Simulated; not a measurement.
## PtI₂, one cell by several methods

```
CELL_PARAMETERS angstrom
0.00000 3.54786 3.54786
3.54786 0.00000 3.54786
3.54786 3.54786 0.00000
ATOMIC_POSITIONS crystal
Pt 0.00000 0.00000 0.00000
I 0.25000 0.25000 0.25000
I 0.75000 0.75000 0.75000
```

Atoms are numbered in the order listed.

The conventional cell has a = 7.096 Å, b = 7.096 Å, c = 7.096 Å, α = 90.00°, β = 90.00°, γ = 90.00°. Around Pt (atom 1) lie 8 I at 3.07 Å. I (atom 2) is surrounded by 4 Pt at 3.07 Å.

The cell was built from the fluorite type and relaxed in the same program, and has space group Fm-3m; it needn't be a known or the stable phase.

Spin–orbit coupling is left out, though it moves levels of the heavy atoms by tenths of an eV or more.

Methods: DFT, PBE, PAW with the program's default frozen-core files, scalar-relativistic; DFT, PBE, all-electron PAW with datasets made for the crystal, scalar-relativistic; DFT, PBE, all-electron LAPW, scalar-relativistic.

For PAW: a Γ-centred 11×11×11 k mesh, Fermi–Dirac smearing of 0.08 eV, cutoff 420 eV, no spin polarisation. The crystal-made all-electron datasets (AE datasets) take a cutoff of 240 eV at this cell. LAPW targets a basis error of 1 meV/atom. The runs share mesh, smearing and spin set-up. Plane-wave (PAW) pressures include the program's estimate of the Pulay term.

Stress and pressure are positive in compression.

Levels count from the Fermi level.

```
                      quantity     PAW  AE datasets    LAPW
                pressure (GPa)    0.02         0.03    0.03
highest filled level at Γ (eV)  -0.103       -0.103  -0.103
  lowest empty level at Γ (eV)   0.449        0.448   0.448
highest filled level at W (eV)  -0.442       -0.442  -0.442
  lowest empty level at W (eV)   0.808        0.808   0.808
```

PAW's pressure differs from the LAPW value by about 0.01 GPa or less.

Time and hardware: 3 timed runs behind this (inputs of 3 atoms) took 31 to 79 s of wall time each, on one thread (processor not recorded). Launch command: `dft run input.yaml --threads 1 --pin off --max-ram 3072MiB --backend cpu --events-out ev --progress --plain --runs-dir out`. The program was a development build.
